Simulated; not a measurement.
Computed with an electronic-structure code, DFT PBE, scalar-relativistic, plane waves, PAW. Settings: cutoff 420 eV, Γ-centred meshes spaced at most about 0.3 Å⁻¹, and about 0.25 Å⁻¹ or finer for metals (2π included), Gaussian smearing. No spin polarisation.

All energies are static (0 K, no zero-point motion).

Compare these two cells of Cs3Pt, each relaxed at this level.

A.

```xyz
4
Lattice="6.3695 0.0000 0.0000 -3.1848 5.5162 0.0000 0.0000 0.0000 6.9723" Properties=species:S:1:pos:R:3 pbc="T T T"
Cs    0.0000    0.0000    3.4862
Cs    0.0000    3.6774    0.0000
Cs    3.1848    1.8387    0.0000
Pt    0.0000    0.0000    0.0000
```

B.

```xyz
4
Lattice="0.0000 4.4640 4.4640 4.4640 0.0000 4.4640 4.4640 4.4640 0.0000" Properties=species:S:1:pos:R:3 pbc="T T T"
Cs    4.4640    4.4640    4.4640
Cs    2.2320    2.2320    2.2320
Cs    6.6960    6.6960    6.6960
Pt    0.0000    0.0000    0.0000
```

Problem. Which is lower in energy, and by how much?

Solution. A is lower, by 164 meV/atom. A has the Li3N type, space group P6/mmm (No. 191), 61.2 Å³/atom and no gap on its mesh; B has the BiF3 (D0_3) type, space group Fm-3m (No. 225), 44.5 Å³/atom and no gap. Counting all near atoms (those within 1.25 times the shortest distance at each site; a plus sign parts nearer from farther groups; a slash parts the counts of unlike sites), A has Cs 2/6, Pt 8 and B has Cs 8+6, Pt 8+6. The lower one is the more open, so pressure narrows the difference. Even the lower one lies +0.06 eV/atom against the reference forms of the elements (uncorrected), so neither is stable at this level. Both come from invented guesses. The lowest form computed isn't among them: it has the AlF3 type, space group R-3c (No. 167), 68.7 Å³/atom and lies 48 meV/atom below the best shown.

Spin–orbit coupling, which can matter for Pt, is left out. Cells relaxed within their symmetry can be saddle points. Some structure types and database cells were kept out of the candidates from the start, so a known form may be missing.
